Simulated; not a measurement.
## What DFT gives for LaGe3Rh

```yaml
crystal:
  lattice:
    - [0.00000, 4.37617, 0.00000]
    - [4.37617, 0.00000, 0.00000]
    - [2.18809, 2.18809, -5.02779]
  atoms:
    - { symbol: La, position: [0.00000, 0.00000, 0.00000] }
    - { symbol: Ge, position: [0.76150, 0.26150, 0.47700] }
    - { symbol: Ge, position: [0.26150, 0.76150, 0.47700] }
    - { symbol: Rh, position: [0.65530, 0.65530, 0.68940] }
    - { symbol: Ge, position: [0.41120, 0.41120, 0.17760] }
```

Single point with PBE, no spin polarisation. Cutoff 420 eV, PAW datasets, 8×8×8 Γ-centred k mesh, fermi-dirac filling (width 0.1 eV).

Task: Which element gives electrons and which takes them?

Result: Bader charges in e: La +1.45, Ge -0.40 to -0.07, Rh -0.91. In the mean La gives up most and Rh takes most.

Task: What is the formation energy?

Result: -0.74 eV an atom against the elements' usual phases (free molecules for gases, crystals otherwise, with no correction for O₂ or N₂), so it is bound against them; other compounds may still compete. Relaxing would lower it.

Task: Where is the largest force?

Result: The largest is on Ge5: 0.74 eV/Å, components (0.00, 0.00, 0.74). It makes 0° with the line to a nearest neighbour, Rh4 at 2.45 Å, pointing towards it.

Task: What does the stress say?

Result: The pressure is 5.0 GPa (compression positive), so with the atoms held at these fractions the cell would first expand. The principal stresses 3.3, 5.8, 5.8 GPa differ, so its shape would change too.

Task: What do density and ELF say about some of the short contacts?

Result: Ge–Rh at 2.43 Å: least valence density 0.51 e/Å³ and ELF 0.42 there. Ge–Ge at 2.66 Å: least valence density 0.34 e/Å³ and ELF 0.57 there. La–Ge at 3.22 Å: least valence density 0.15 e/Å³ and ELF 0.14 there. These are pseudo-fields; inside the PAW spheres they differ from the all-electron ones.

Task: Metal or insulator?

Result: It is a metal, with about 1.6 states/eV a cell as the mean within 0.25 eV of the Fermi level, mostly Ge p (42 %), Rh d (20 %) and La d (17 %).

Origin: a known structure type with other elements, at an estimated volume, so it need not be a known compound. Caveats: f levels without a U or exact exchange are poorly placed.

The run behind this (5 atoms in its input) took 1.7 min of wall time on one thread (processor not recorded). The program was a development build.
